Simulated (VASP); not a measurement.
## CuO: single point with PBEsol+U

Crystal: CuO.

```
Cu O
1.0
     0.00000    2.32725    2.32725
     2.32725    0.00000    2.32725
     2.32725    2.32725    0.00000
Cu O
1 1
Direct
  0.00000 0.00000 0.00000
  0.25000 0.25000 0.25000
```

Measurements of this composition are mostly on another form, of space group No. 15.

```yaml
Program: VASP 6.6.1
Task: single point
Functional: PBEsol
Potentials_or_basis: VASP PAW PBE potentials, release 64 (Cu, O)
Cutoff: 520 eV
k_mesh: 7 × 7 × 7
Occupations: gaussian, width 0.05 eV
Spin: collinear spin, ferromagnetic start
Starting_moments: "[0.6, 0.0] μB"
Fixed_moment: 4 μB
Hubbard_terms: Cu d U = 2 eV
Further_INCAR_settings: ALGO = Normal; EDIFF = 1e-06; NBANDS = 20
```

- Pressure: 31.6 GPa
- Net moment: 4.00 μB per cell
- Site moments: Cu +1.60; O +1.39 μB
- Valence electrons inside the program's atomic spheres: Cu 9.65; O 4.75

Eigenvalues of the final occupation matrices:
```csv
site,spin,trace,eigenvalues
site 1 d,1,4.94,0.97 0.97 1.00 1.00 1.00
site 1 d,2,3.82,0.66 0.66 0.66 0.91 0.91
```

It took 19 s on 1 thread of Intel(R) Xeon(R) Platinum 8259CL CPU @ 2.50GHz (Skylake/Cascade Lake), with other jobs on the host, peak memory 0.15 GiB.

Caveat: the moment is held away from its start; the pressure on the cell as given is tens of GPa; the PAW data sets were made with another functional, which shifts forces and pressure a little; the total moment is fixed, so each spin has its own Fermi level; a cell with one magnetic atom can't hold antiferromagnetic order, which such compounds often take. The state reached can hang on the start; a lower one may exist.
